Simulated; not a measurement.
Method: DFT PBE, scalar-relativistic, plane waves, PAW. All cells share a 420 eV cutoff and Γ-centred k meshes spaced at most about 0.3 Å⁻¹ (2π included). No spin polarisation.

These are static total energies at zero pressure.

Problem. Order these relaxed structures of CaSn2O5 by energy, lowest first, with the energy over the lowest of them.
A.

```
CELL_PARAMETERS angstrom
2.00006 -5.45083 0.00000
2.00006 5.45083 0.00000
0.00000 0.00000 10.85294
ATOMIC_POSITIONS crystal
Ca 0.80722 0.19278 0.75000
Ca 0.19278 0.80722 0.25000
Sn 0.13177 0.86823 0.93717
Sn 0.13177 0.86823 0.56283
Sn 0.86823 0.13177 0.43717
Sn 0.86823 0.13177 0.06284
O 0.95250 0.04750 0.89080
O 0.95250 0.04750 0.60920
O 0.19878 0.80122 0.75000
O 0.30580 0.69420 0.05326
O 0.30580 0.69420 0.44674
O 0.04750 0.95250 0.39080
O 0.04750 0.95250 0.10920
O 0.80122 0.19878 0.25000
O 0.69420 0.30580 0.94674
O 0.69420 0.30580 0.55326
```

B.

```
CELL_PARAMETERS angstrom
5.76015 0.00000 0.00000
-2.88008 4.98844 0.00000
0.00000 0.00000 3.95394
ATOMIC_POSITIONS crystal
Ca 0.00000 0.00000 0.00000
Sn 0.33333 0.66667 0.50000
Sn 0.66667 0.33333 0.50000
O 0.71308 0.00000 0.50000
O 0.00000 0.71308 0.50000
O 0.28692 0.28692 0.50000
O 0.33333 0.66667 0.00000
O 0.66667 0.33333 0.00000
```

Solution. A (0 meV/atom), B (190 meV/atom). Forms: A Cmcm; B P-62m. Counting O atoms around Ca and Sn (those within 1.25 times the shortest such distance or 1.15 times the sum of covalent radii): A has Ca 6, Sn 6; B has Ca 6, Sn 5. Origin: A, invented, matching a Materials Project cell; B, invented.

Cells relaxed within their symmetry can be saddle points. Some types were kept out of the candidates beforehand, so the set may lack a known form.
